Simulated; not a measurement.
Structure: CrSi2As4 (MoSi2N4-type monolayer), at its r2SCAN minimum. The sheet's in-plane cell has a = 3.559 Å, b = 3.559 Å (γ = 120.0°), and its outermost atoms lie 9.67 Å apart along the normal. Cr has 6 As at 2.48 Å; As has 1 Si at 2.34 Å and 3 Cr at 2.48 Å and 1 As at 2.77 Å; Si has 4 As at 2.33–2.34 Å; As has 3 Si at 2.33 Å.

```
Cr As Si
1.0
     3.55936    0.00000    0.00000
    -1.77968    3.08250    0.00000
     0.00000    0.00000   43.01933
Cr As Si
1 4 2
Direct
  0.00000 0.00000 0.30219
  0.33333 0.66667 0.33442
  0.33333 0.66667 0.26996
  0.66667 0.33333 0.41462
  0.66667 0.33333 0.18976
  0.33333 0.66667 0.38891
  0.33333 0.66667 0.21547
```
Periodic in the plane only; c spans the vacuum.

The questions ask for values computed with a PAW code on this geometry. The calculation is non-magnetic, and the structure need not be a phase that has been made.

Given (12×12×1 mesh): The PBE gap is indirect, 0.25 eV (Γ–M (0.10 of the way from Γ) to K), below the direct gap of 0.37 eV at K.

Problem. How does the gap change from PBE to PBE+SOC (12×12×1)?

Solution. With PBE+SOC the valence top lies at Γ–M (0.08 of the way from Γ) and the conduction bottom at K, 0.24 eV higher; the smallest vertical gap, at K, is 0.33 eV. The gap differs by -0.01 eV from PBE's.

Problem. Estimate the gap with r2SCAN on 12×12×1.

Solution. The r2SCAN gap is indirect, 0.30 eV (Γ–M (0.08 of the way from Γ) to K), below the direct gap of 0.41 eV at K. The gap differs by +0.05 eV from PBE's.

Problem. What does HSE06 give for the gap (6×6×1 mesh)?

Solution. HSE06 gives a direct gap of 0.48 eV at K. The gap differs by +0.23 eV from PBE's.

Problem. Roughly how does the cost of the PBE0 run (6×6×1) compare with r2SCAN's (12×12×1)?

Solution. About 30 times as much (40 core-minutes against 60 core-seconds, on 4 threads of Intel(R) Xeon(R) 6975P-C (Granite Rapids), on a shared host).

Only the levels marked +SOC include spin-orbit coupling.

Where an edge lies off the special points, it is a point of the mesh or the k point where a search put PBE's edge or least direct gap, reused for the other functionals, whose own edges may lie a little apart; PBE's own value is read along its path and can be a few hundredths of an eV high.

The meshes of the hybrids are coarse, so their gaps aren't converged to the digits shown.

For some runs the program warns that the potential is rough where the density is thin, which bears on empty states near the vacuum.
